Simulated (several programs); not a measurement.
AgF (h-MgO type) from semi-empirical methods to plane-wave DFT

AgF (h-MgO type), relaxed with r2SCAN in the unnamed code, was computed with several methods. It is hexagonal, P6_3/mmc (No. 194); conventional cell a = 4.117 Å, c = 4.859 Å, 17.83 Å³ an atom. Around Ag lie 5 F at 2.38–2.43 Å; around F lie 5 Ag at 2.38–2.43 Å. The structure was generated, not taken from experiment, and needn't be the ground state; spin polarisation is off.

Space group P6_3/mmc (No. 194). a = 4.117 Å, b = 4.117 Å, c = 4.859 Å, α = 90.00°, β = 90.00°, γ = 120.00°
```tsv
atom	site	symmetry	x	y	z
Ag	2c	-6m2	0.3333	0.6667	0.2500
F	2d	-6m2	0.6667	0.3333	0.2500
```

Gaps and times are for a single point on this cell; volume and bulk modulus come from each method's own relaxation or energy curve at fixed shape, which is too stiff where a cell has free coordinates or axes. Times are rough, from shared hosts (Arm Neoverse V2), and each method has its own mesh and cell size. A double dagger marks a value from a curve with shape and coordinates held. A star marks a curve whose lowest point is an end point. PM6 (MOPAC), PM7 (MOPAC), GFN1-xTB (tblite), GFN2-xTB (tblite) treat a cluster of cells at its zone centre, which samples few k points: where these miss a band edge, the gap comes out too large for that reason alone. Gaps from k meshes are read at a limited set of points (mesh, symmetry points, PBE's band edges), so each method's own least gap may be somewhat smaller. xTB and the PM methods were fitted mostly to molecules, and can miss a solid's gap by electronvolts. Minimal bases can be far off for gaps. Times of the plane-wave ladder aren't listed, since it ran on unlike processors and cards. Curves at held shape can't give the bulk modulus of a layered or molecular crystal, so none is listed. d marks a direct gap, i an indirect one (no mark: not told apart), a dash a value that wasn't computed or didn't pass its checks.

```tsv
method	kind	gap (eV)	own volume (Å³/atom)	bulk modulus (GPa)	atoms computed	processor time
PBEsol	semilocal	–	17.58	–	4	–
light PBE (260 eV and a coarse mesh)	light plane-wave	overlap 0.06	–	–	4	1.2 s
GFN1-xTB (tblite)	tight binding	1.79	18.53‡	–	cluster	–
GFN2-xTB (tblite)	tight binding	0.38	–	–	cluster	–
PBE	semilocal	overlap 0.14	19.01	–	4	–
PM7 (MOPAC)	semi-empirical	2.42	–	–	cluster	–
LDA	semilocal	overlap 0.37	16.43	–	4	–
PBE/SZV (CP2K)	small basis	overlap 0.18	19.65*‡	–	4	–
r2SCAN	semilocal	0.23 i	17.83	–	4	–
PBE/single zeta (GPAW)	small basis	overlap 0.17	–	–	4	–
PBE/DZVP (CP2K)	small basis	overlap 0.14	19.13‡	–	4	–
PM6 (MOPAC)	semi-empirical	2.00	–	–	cluster	–
PBE+SOC	semilocal	overlap 0.17	–	–	4	–
PBE0	hybrid	2.44 i	–	–	4	–
HSE06	hybrid	1.70 i	18.70	–	4	–
```

Against HSE06 (1.70 eV) and with closed or daggered gaps left aside, the nearest gap at the points sampled is that of GFN1-xTB (tblite) (+0.09 eV) and the farthest that of r2SCAN (-1.47 eV). HSE06 is only a yardstick of convenience, and nearness to it can be luck.

Volumes against r2SCAN's: PBEsol -1.4 %, PBE +6.6 %, LDA -7.9 %, HSE06 +4.8 %.

With PBE the bands overlap or touch, or nearly. Semilocal functionals can close a real gap, so this doesn't show a metal; small gaps of other methods may in turn close between the points read or with spin-orbit coupling, and the solid may be a semimetal.

Only the rows marked +SOC include spin-orbit coupling.
